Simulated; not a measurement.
input.yaml

```yaml
crystal:
  lattice:
    - [-2.5828962576, 2.586338262, 1.4203865914]
    - [2.586338262, -2.5828962576, 1.4203865914]
    - [2.597583459, 2.597583459, -1.4140825541]
  atoms:
    - { symbol: Ge, position: [0.9999377294, 6.22706e-05, 1.0] }
    - { symbol: Ge, position: [0.7500622706, 0.2499377294, 0.5] }
hamiltonian:
  xc: pbesol
  pseudopotentials:
    kind: paw
    paw:
      Ge: "pseudopotentials/Ge.paw"
basis:
  ecutwfc: 420
  fft_grid_basis: typed
kpoints:
  mp_grid: { grid: [21, 21, 14], shift: [0, 0, 0] }
magnetization:
  spin_polarized: false
scf:
  occupations: { method: fermi_dirac, width: 0.1 }
output:
  stress: true
  write_density: true
  write_potential: true
  elf: true
  volumetric_format: npy
```

Output

```
Warning: the record states the generating functional pbe (its physics header spells it `PBE`), which answers neither for hamiltonian.xc's functional nor for the pbesol family's — results may be inconsistent (PPs are generated against a specific XC)
Engine: dft, aarch64-unknown-linux-gnu
Pseudopotentials: kind: paw
Pseudopotential: Ge, paw, valence charge 14, recommended cutoff 420 eV (normal) 
Functional definition: PBEsol
  exchange = pbesol_x
  correlation = pbesol_c
Crystal: 2 atoms, lattice volume = 38.170 Å³
Basis set: ecut = 420 eV, 757 PW (Γ)
Bands: 18, of which v1, the nominal top of the filled ones, is band 14 counted from 1 (13 counted from 0)
Symmetry: 4 space group operations
Space group: C2/c (ITA 15), of the structure as read, at distance tolerance 3.4e-5 Å
k-points: 1628 of 6174
Non-local potential: Ge, projectors of the file, l = 0: 2, l = 1: 2, l = 2: 3, l = 3: 1
PAW form: soft (Blöchl's): semilocal exchange-correlation on the pseudo side does not see the compensation charge
PAW frozen core: Ge, regenerated for the run's functional, and the local potential with it (the file was generated under x = pbe(κ = 0.804, μ = 0.2195149727645171), c = pbe(β = 0.06672455060314922))
PAW one-centre angular grid: Ge, 590 points (default); XC on 64 Gauss nodes
Initial density: superposition of atomic densities (neutral atoms: chi_scale 0, normalization atom), corrected by the library's trained network
Initial wavefunctions: pseudopotential atomic-orbital guess
Functional: x = pbesol(κ = 0.804, μ = 0.12345679012345678), c = pbesol(β = 0.046)
SCF iter   1: F=—  HF=-8506.663312 eV  |F-HF|=—  |Δ(HF+E_count)|=         —  Δρ=2.22e-3  dr2=1.30e-3  ethr=1.77e-3  ⟨swp⟩=5.1  Hψ=119729  notcnv=0
SCF iter   2: F=—  HF=-8506.662192 eV  |F-HF|=—  |Δ(HF+E_count)|=   1.12e-3  Δρ=1.15e-3  dr2=3.94e-4  ethr=4.64e-6  ⟨swp⟩=2.0  Hψ=64728  notcnv=0
SCF iter   3: F=—  HF=-8506.662190 eV  |F-HF|=—  |Δ(HF+E_count)|=   2.02e-6  Δρ=5.87e-4  dr2=1.19e-4  ethr=1.41e-6  ⟨swp⟩=1.0  Hψ=29304  notcnv=0
SCF iter   4: F=—  HF=-8506.662181 eV  |F-HF|=—  |Δ(HF+E_count)|=   9.16e-6  Δρ=7.60e-5  dr2=1.93e-6  ethr=4.24e-7  ⟨swp⟩=2.1  Hψ=34185  notcnv=0
SCF iter   5: F=—  HF=-8506.662180 eV  |F-HF|=—  |Δ(HF+E_count)|=   4.89e-8  Δρ=1.25e-5  dr2=5.14e-8  ethr=6.89e-9  ⟨swp⟩=3.0  Hψ=53725  notcnv=0
SCF iter   6: F=-8506.662180 eV  HF=-8506.662180 eV  |F-HF|=4.18e-10  |Δ(HF+E_count)|=   9.98e-9  Δρ=3.11e-6  dr2=2.51e-9  ethr=1.84e-10  ⟨swp⟩=5.4  Hψ=142325  notcnv=0
SCF 1 converged in 6 iterations: F = -8506.662180 eV  dr2 = 2.51e-9
SCF converged after 6 iterations
Free energy (F): -8506.662180 eV
Harris-Foulkes:  -8506.662180 eV  (|F-HF|=4.18e-10)
Internal energy: -8506.634320 eV  (E = F + TS)
E sigma→0 (E₀):  -8506.648250 eV
Entropy (-TS):   -0.027861 eV (-13.930 meV/atom)
Fermi energy:    10.576738 eV
--- Per-component energies (eV) ---
  E_band       = -237.051221
  E_kinetic    = 221.338633
  E_local      = -4339.918500  (includes V_loc(G=0)·N_el)
  E_nonlocal   = 835.811994
  E_hartree    = 1896.656094
  E_xc         = -150.017172
  E_vxc        = -129.425012  (∫ρ·V_xc dr)
  E_paw        = -3953.709686  (= ΣΔE_a)
  E_vpaw       = -618.173406  (= ΣTr[D̂ρ^β])
  E_aug_tail   = 0.000599  (compensation charges beyond the density's cutoff)
  E_ewald      = -3018.632154
  E_core_change = 1.835872  (= ΣΔE_core)
  E_smearing   = -0.027861  (= −TS)
  E_closure    = -0.000000  (closes the sum)
  Σ components = -8506.662180   (vs F -8506.662180, Δ=0.00e0)
--- Stress (GPa, compression-positive) ---
       -2.785025      -0.254045      -0.111640
       -0.254045      -2.785025      -0.111640
       -0.111640      -0.111640      -2.752802
  P = ⅓ Tr σ = -2.7743 GPa (-27.743 kbar)
--- Band table (eV; the first three rows and the last of 1628) ---
  k-point 0: bands = ["-14.1025", "-14.0579", "-14.0314", "-14.0271", "-13.9373", "-13.9369", "-13.9308", "-13.9304", "-13.8689", "-13.8061", "-2.4667", "6.5361", "8.3310", "8.4304", "13.9271", "18.0488", "18.0818", "18.3398"]
  k-point 1: bands = ["-14.1000", "-14.0585", "-14.0292", "-14.0287", "-13.9380", "-13.9358", "-13.9301", "-13.9294", "-13.8704", "-13.8088", "-2.4116", "6.0082", "8.4906", "8.7374", "14.2063", "17.3352", "17.7792", "18.4745"]
  k-point 2: bands = ["-14.0926", "-14.0599", "-14.0334", "-14.0225", "-13.9415", "-13.9318", "-13.9281", "-13.9264", "-13.8750", "-13.8164", "-2.2462", "5.0155", "8.6707", "9.3962", "15.0121", "16.2857", "17.0384", "18.3349"]
  k-point 1627: bands = ["-14.0641", "-14.0641", "-13.9478", "-13.9478", "-13.9360", "-13.9360", "-13.9333", "-13.9333", "-13.9273", "-13.9273", "1.8377", "1.8377", "4.9021", "4.9021", "16.4137", "16.4137", "21.3356", "21.3356"]
```

The PBEsol equation of state behind this (2 atoms in its input) took 41 s (wall time) on 2 threads (processor not recorded). The program was a development build.
